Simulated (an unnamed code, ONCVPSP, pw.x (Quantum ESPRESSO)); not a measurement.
## silicon: does the ONCV potential hold in the solid?

* Element: Si
* Generator: ONCVPSP 4.0.1.1 (patched build)
* Type: optimised norm-conserving Vanderbilt (ONCV)
* Functional: PBE
* Relativity: scalar-relativistic
* Frozen core: [Ne]
* Valence charge: 4
* Reference configuration: 3s1 3p3
* Partial waves: 3s: rc 1.70 bohr, ncon 3, nbas 6, qcut 4 1/bohr, 2 projectors, debl 2.7 Ha; 3p: rc 2.25 bohr, ncon 5, nbas 9, qcut 4.4 1/bohr, 2 projectors, debl 0.9 Ha; d scattering state at 0.1 Ha: rc 2.05 bohr, ncon 3, nbas 7, qcut 5.1 1/bohr, 3 projectors, debl 1.4 Ha
* Local potential: polynomial inside 1.25 bohr (lpopt 5, dvloc0 -1 Ha)
* Core correction: Teter function fitted to the true core (icmod 2), fcfact 0.2

Atomic tests: cutoffs needed: 7.4 Ha and 22 Ha (the cutoffs (Ha) at which the residual kinetic energy of the hardest occupied pseudo-wave falls to 1 and 0.1 mHa per electron) The cutoffs count occupied waves only; projector 3 of the d channel, the hardest unoccupied one, needs 22 Ha at the loose tolerance.; ghost test: no bound ghost flagged; GHOST(+) flagged for s at 122.5 eV; largest excitation error: +6.7 meV (all-electron minus pseudo) for 3s2 3p0, out of 4 test configurations.

Crystal test: diamond Si in pw.x 7.5, no spin, 8³ k-points, Fermi–Dirac smearing 0.01 Ry, cutoffs 55/220 Ry. The reference is all-electron LAPW (unnamed code) with the same functional, mesh and smearing; V0 and B0 come from Birch–Murnaghan fits to the pressures at five volumes. Errors are pseudo minus all-electron; Δ is the rms difference of the E(V) curves that follow from these fits, minima aligned, over ±6 % about the mean V0. Mesh and smearing are coarse, so the numbers serve the comparison and aren't converged zero-temperature values; the lattice is a test structure that the element need not adopt.

```csv
V (Å³/atom),P all-electron (GPa),P pseudo (GPa)
19.440,5.01,4.47
19.951,2.31,1.83
20.463,-0.05,-0.48
20.975,-2.12,-2.51
21.486,-3.93,-4.28
```

All-electron: a0 = 5.469 Å (V0 = 20.45 Å³/atom), B0 = 88.5 GPa.

Pseudopotential: mean pressure error (GPa): -0.44; a0 (Å): 5.460; a0 error (%): -0.16; B0 error (%): -0.0; Δ (meV/atom): 2.0.

**Question.** At the middle volume, how do free energy and pressure move when the wave cutoff is lowered (ecutrho kept at four times it)?

**Answer.**

| cutoff (Ry) | shift of F (meV/atom) | shift of P (GPa) |
| --- | --- | --- |
| 25 | +8.0 | -0.02 |
| 33 | +3.1 | +0.01 |
| 44 | +2.3 | +0.04 |

The run at the middle volume (29 k-points, 7 iterations) took about 15 s on one core of a shared host (Neoverse-N1, 64 threads, 124 GiB, load 54).
